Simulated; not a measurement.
**CrIr3 from its elements: all-electron against pseudopotential results**

```
CELL_PARAMETERS angstrom
3.81925 0.00000 0.00000
0.00000 3.81925 0.00000
0.00000 0.00000 3.81925
ATOMIC_POSITIONS crystal
Cr 0.00000 0.00000 0.00000
Ir 0.00000 0.50000 0.50000
Ir 0.50000 0.50000 0.00000
Ir 0.50000 0.00000 0.50000
```

The cell comes from a relaxation on PAW files under the same functional, begun from a database entry that needn't be the ground state.

Level of theory: DFT with PBE, scalar-relativistic, in the program; a Γ-centred 10×10×10 k mesh, Fermi–Dirac smearing of 0.05 eV, spin-polarised from start moments Cr1 -3, Ir2 1, Ir3 1, Ir4 1 μB. LAPW: all electrons, basis error target 0.5 meV/atom; PAW: frozen-core files, cutoff 420 eV; norm-conserving: pseudopotentials, cutoff 1279 eV.

The elements are taken as Cr AFM bcc, Ir fcc, each relaxed on PAW files under the same functional and computed by the same method as the compound; zero-point and thermal terms are left out.

The magnetic state is the one reached from the start moments; other orders weren't searched. Spin–orbit coupling is left out, which matters for the heavy atoms. The norm-conserving files are those that the library serves for this functional.

(1) What is the formation energy by LAPW, and how far do the other methods lie from it?

(2) Give the LAPW value for one formula unit in kJ/mol.

(3) How does the cell move when LAPW relaxes it further?

Results:

(1) -0.225 eV/atom; PAW +0.3 meV/atom; norm-conserving -0.7 meV/atom. The compound is bound against these elements; other compounds of the system weren't compared.

(2) -0.225 eV/atom × 4 atoms × 96.485 kJ/(mol·eV) = -86.8 kJ/mol, at zero temperature and without zero-point motion.

(3) The volume goes from 13.928 to 13.925 Å³/atom (-0.02 %).

Time and hardware: 4 timed runs behind this (inputs of 4 atoms) took 9.1 s to 7.4 min of wall time each, on 2 threads of AMD EPYC 7R32 (Zen 2). Launch command: `dft run input.yaml --threads 2 --pin off --max-ram 6144MiB --backend cpu --events-out ev --progress --plain --runs-dir out`. The hosts were shared with other jobs. The program was a development build.
